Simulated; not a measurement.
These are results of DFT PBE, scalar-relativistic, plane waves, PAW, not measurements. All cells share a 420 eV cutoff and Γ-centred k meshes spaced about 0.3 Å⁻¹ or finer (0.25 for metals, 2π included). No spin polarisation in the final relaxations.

Temperature and zero-point effects are left out. All come from trial cells, and lower structures may exist.

Question: These unrelaxed guesses for AlSi2N are each relaxed within their symmetry. Order them by the energy at which they end, lowest first.
A.

```cif
data_structure
_symmetry_space_group_name_H-M 'Pmn2_1'
_symmetry_Int_Tables_number 31
_cell_length_a 3.3600
_cell_length_b 6.7200
_cell_length_c 4.7500
_cell_angle_alpha 90.000
_cell_angle_beta 90.000
_cell_angle_gamma 90.000
_cell_volume 107.25
loop_
_atom_site_label
_atom_site_type_symbol
_atom_site_symmetry_multiplicity
_atom_site_Wyckoff_symbol
_atom_site_fract_x
_atom_site_fract_y
_atom_site_fract_z
_atom_site_occupancy
Al1 Al 2 a 0.50000 0.12500 0.50000 1
Si1 Si 2 a 0.50000 0.62500 0.50000 1
Si2 Si 2 a 0.00000 0.62500 0.75000 1
N1 N 2 a 0.50000 0.87500 0.25000 1
```

B.

```cif
data_structure
_symmetry_space_group_name_H-M 'R3m:H'
_symmetry_Int_Tables_number 160
_cell_length_a 3.3600
_cell_length_b 3.3600
_cell_length_c 16.4600
_cell_angle_alpha 90.000
_cell_angle_beta 90.000
_cell_angle_gamma 120.000
_cell_volume 160.93
loop_
_atom_site_label
_atom_site_type_symbol
_atom_site_symmetry_multiplicity
_atom_site_Wyckoff_symbol
_atom_site_fract_x
_atom_site_fract_y
_atom_site_fract_z
_atom_site_occupancy
Al1 Al 3 a 0.00000 0.00000 0.00000 1
Si1 Si 3 a 0.66667 0.33333 0.20833 1
Si2 Si 3 a 0.33333 0.66667 0.16667 1
N1 N 3 a 0.33333 0.66667 0.04167 1
```

C.

```cif
data_structure
_symmetry_space_group_name_H-M 'P3m1'
_symmetry_Int_Tables_number 156
_cell_length_a 3.3600
_cell_length_b 3.3600
_cell_length_c 5.4900
_cell_angle_alpha 90.000
_cell_angle_beta 90.000
_cell_angle_gamma 120.000
_cell_volume 53.68
loop_
_atom_site_label
_atom_site_type_symbol
_atom_site_symmetry_multiplicity
_atom_site_Wyckoff_symbol
_atom_site_fract_x
_atom_site_fract_y
_atom_site_fract_z
_atom_site_occupancy
Al1 Al 1 b 0.33333 0.66667 0.00000 1
Si1 Si 1 c 0.66667 0.33333 0.50000 1
Si2 Si 1 b 0.33333 0.66667 0.37500 1
N1 N 1 c 0.66667 0.33333 0.87500 1
```

D.

```cif
data_structure
_symmetry_space_group_name_H-M 'P3m1'
_symmetry_Int_Tables_number 156
_cell_length_a 3.3600
_cell_length_b 3.3600
_cell_length_c 10.9800
_cell_angle_alpha 90.000
_cell_angle_beta 90.000
_cell_angle_gamma 120.000
_cell_volume 107.35
loop_
_atom_site_label
_atom_site_type_symbol
_atom_site_symmetry_multiplicity
_atom_site_Wyckoff_symbol
_atom_site_fract_x
_atom_site_fract_y
_atom_site_fract_z
_atom_site_occupancy
Al1 Al 1 b 0.33333 0.66667 0.00000 1
Al2 Al 1 c 0.66667 0.33333 0.25000 1
Si1 Si 1 c 0.66667 0.33333 0.75000 1
Si2 Si 1 b 0.33333 0.66667 0.68750 1
Si3 Si 1 b 0.33333 0.66667 0.50000 1
Si4 Si 1 c 0.66667 0.33333 0.43750 1
N1 N 1 c 0.66667 0.33333 0.93750 1
N2 N 1 b 0.33333 0.66667 0.18750 1
```

Answer: A (ends in Pmn2_1, 0 meV/atom), D (ends in P3m1, 50 meV/atom), C (ends in P3m1, 96 meV/atom), B (ends in R3m, 108 meV/atom).

For metals, differences of a few meV/atom aren't resolved. Cells relaxed within their symmetry can be saddle points. Some candidate types were left out of the draw beforehand, so a known form may be missing.

Timing: 8 of the runs behind this (PBE cell relaxation; inputs of 4 to 8 atoms) took 45 s to 3.7 min of wall time each (median 1.8 min), on one thread of Intel Xeon at 2.5 GHz (Skylake/Cascade Lake). Launch command: `dft run input.yaml --threads 1 --pin off --max-ram 2560MiB --backend cpu --events-out ev --progress --plain --runs-dir out`. The hosts were shared with other jobs. The program was a development build.
